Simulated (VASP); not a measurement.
## VASP 6.6.1 run: YP

INCAR

```
ISMEAR = -1
LASPH = .TRUE.
PREC = Accurate
LWAVE = .FALSE.
GGA = PE
ISIF = 2
ENCUT = 500
SIGMA = 0.02
LCHARG = .FALSE.
IBRION = -1
NELMDL = -12
NSW = 0
NELM = 120
NBANDS = 15
EDIFF = 1E-7
LREAL = .FALSE.
```

KPOINTS

```
KPOINTS created by Atomic Simulation Environment
0
Gamma
8 8 8
0 0 0
```

POSCAR

```
Y  P
 1.0000000000000000
    -0.0000000000000000    2.8419402380467380    2.8419402380467380
     2.8419402380467380    0.0000000000000000    2.8419402380467380
     2.8419402380467380    2.8419402380467380   -0.0000000000000000
 Y   P
   1   1
Cartesian
 -0.0000000000000000 -0.0000000000000000 -0.0000000000000000
  2.8419402380467385  2.8419402380467385  2.8419402380467385
```

The recommended PBE PAW datasets give the neutral cell 16 valence electrons.

Command

```
mpirun -np 1 vasp_std
```

**Question.** Predict the outcome of this run.

**Answer.** It converged. Results: gap between bands v and c on the k mesh -0.79 eV (bands overlap: a metal); least direct gap on the k mesh 0.28 eV; pressure -0.7 GPa. Band v is the last that the valence electrons fill when counted band by band, and c is the next.

OSZICAR

```
N       E                     dE             d eps       ncg     rms          rms(c)
DAV:   1     0.453589582383E+02    0.45359E+02   -0.75483E+03   870   0.977E+02
DAV:   2    -0.138000131840E+02   -0.59159E+02   -0.55226E+02  1157   0.192E+02
DAV:   3    -0.162918030787E+02   -0.24918E+01   -0.24761E+01  1213   0.305E+01
DAV:   4    -0.163644742179E+02   -0.72671E-01   -0.72659E-01  1081   0.499E+00
DAV:   5    -0.163658736970E+02   -0.13995E-02   -0.13995E-02  1243   0.543E-01
DAV:   6    -0.163658932254E+02   -0.19528E-04   -0.19528E-04  1087   0.676E-02
DAV:   7    -0.163658937802E+02   -0.55483E-06   -0.55505E-06  1204   0.884E-03
DAV:   8    -0.163658938026E+02   -0.22466E-07   -0.21766E-07   916   0.168E-03
DAV:   9    -0.163658938032E+02   -0.53979E-09   -0.93021E-09   898   0.389E-04
DAV:  10    -0.163658938030E+02    0.17371E-09   -0.14017E-09   736   0.173E-04
DAV:  11    -0.163658938034E+02   -0.43883E-09   -0.48901E-10   715   0.992E-05
DAV:  12    -0.163658938034E+02    0.59117E-10   -0.18483E-10   659   0.607E-05    0.279E+01
DAV:  13    -0.151810627112E+02    0.11848E+01   -0.16038E+00   961   0.746E+00    0.215E+01
DAV:  14    -0.151414307087E+02    0.39632E-01   -0.51341E-01  1185   0.429E+00    0.808E+00
DAV:  15    -0.151318469918E+02    0.95837E-02   -0.10962E-01  1024   0.195E+00    0.522E-01
DAV:  16    -0.151299369182E+02    0.19101E-02   -0.15287E-02   969   0.766E-01    0.449E-01
DAV:  17    -0.151290065959E+02    0.93032E-03   -0.24291E-03   919   0.377E-01    0.306E-01
DAV:  18    -0.151290126483E+02   -0.60524E-05   -0.30518E-04   983   0.148E-01    0.130E-01
DAV:  19    -0.151290124267E+02    0.22160E-06   -0.27202E-05  1045   0.355E-02    0.632E-02
DAV:  20    -0.151290087443E+02    0.36824E-05   -0.46903E-06   989   0.183E-02    0.290E-02
DAV:  21    -0.151290091323E+02   -0.38801E-06   -0.15934E-06  1031   0.948E-03    0.566E-03
DAV:  22    -0.151290091822E+02   -0.49929E-07   -0.89231E-08   689   0.218E-03
   1 F= -.15129009E+02 E0= -.15128628E+02  d E =-.763163E-03
```

Standard output (part)

```
POSCAR found type information on POSCAR Y P
 POSCAR found :  2 types and       2 ions
 LDA part: xc-table for (Slater+PW92), standard interpolation
 POSCAR, INCAR and KPOINTS ok, starting setup
 WAVECAR not read
 entering main loop
```

On sound settings PBE gives a gap of -0.79 eV on its mesh and a pressure of -0.7 GPa for the intended cell.

Cost: the VASP run behind this (2 atoms in its input) took 28 s (wall time) on one MPI rank of Intel Xeon Platinum 8488C. The host was shared with other jobs.
